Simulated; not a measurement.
## Si3S: from a trial structure to a relaxed crystal

All numbers below come from an electronic-structure code, DFT r2SCAN, scalar-relativistic, plane waves, PAW. Cutoff 500 eV, Γ-centred k mesh, Gaussian smearing, no spin polarisation in the final step.

The start puts Si3S on the anti-BiF3 (D0_3) structure type (Fm-3m, No. 225), with S in place of Bi, Si in place of F, at a guessed volume.

```xyz
4
Lattice="0.0000 3.3483 3.3483 3.3483 0.0000 3.3483 3.3483 3.3483 0.0000" Properties=species:S:1:pos:R:3 pbc="T T T"
Si    3.3483    3.3483    3.3483
Si    1.6741    1.6741    1.6741
Si    5.0224    5.0224    5.0224
S     0.0000    0.0000    0.0000
```

Cell and atoms relax at zero pressure; the relaxation can't lower the symmetry of the start. After a coarse first stage the cell is made exact in the group found at 0.06 Å.

The zero of energy is the elements' standard structures at the same level; no fitted shifts are applied.

**Question.** Which crystal results?

**Answer.** It keeps Fm-3m (No. 225). The result has the BiF3 (D0_3) structure. Conventional cell: a = 6.214 Å. Si on Wyckoff site b (1 atom of the primitive cell) has 8 Si at 2.69 Å and 6 S at 3.11 Å; Si on Wyckoff site c (2 atoms of the primitive cell) is coordinated by 4 S at 2.69 Å, 4 Si at 2.69 Å and 6 Si at 3.11 Å; around S lie 8 Si at 2.69 Å and 6 Si at 3.11 Å.

Space group Fm-3m (No. 225). a = 6.214 Å, b = 6.214 Å, c = 6.214 Å, α = 90.00°, β = 90.00°, γ = 90.00°
```
atom site symmetry x y z
  Si    4b m-3m  0.5000  0.0000  0.0000
  Si    8c      -43m  0.2500  0.7500  0.7500
   S    4a m-3m  0.0000  0.0000  0.0000
```

**Question.** What are its volume, energy, density and gap?

**Answer.** The volume per atom is 14.99 Å³. The density is 3.22 g/cm³, the energy over the elements is 0.79 eV/atom and the gap on the 12×12×12 mesh is 0 eV (a metal).

The final run used a 12×12×12 mesh on its 4-atom cell and 0.10 eV smearing. The k mesh leaves about 4 meV/atom of noise in metals. Symmetry constrained the relaxation, so the result can be a saddle point.

Time and hardware: 6 timed runs behind this (inputs of 2 to 32 atoms) took 3 to 41 s of wall time each (median 14 s), on 1 to 10 threads of Intel Xeon Platinum 8259CL (Skylake/Cascade Lake), where recorded. Among them: r2SCAN single point, 5.2 s on one thread; r2SCAN cell relaxation (3 runs), 11 to 33 s each on one thread. Launch command of the longest: `dft run input.yaml --threads 10 --pin off --max-ram 40960MiB --backend cpu --events-out ev --progress --plain --runs-dir out`. This isn't a like-for-like benchmark. Some hosts were shared, so the times are rough. The program was a development build.
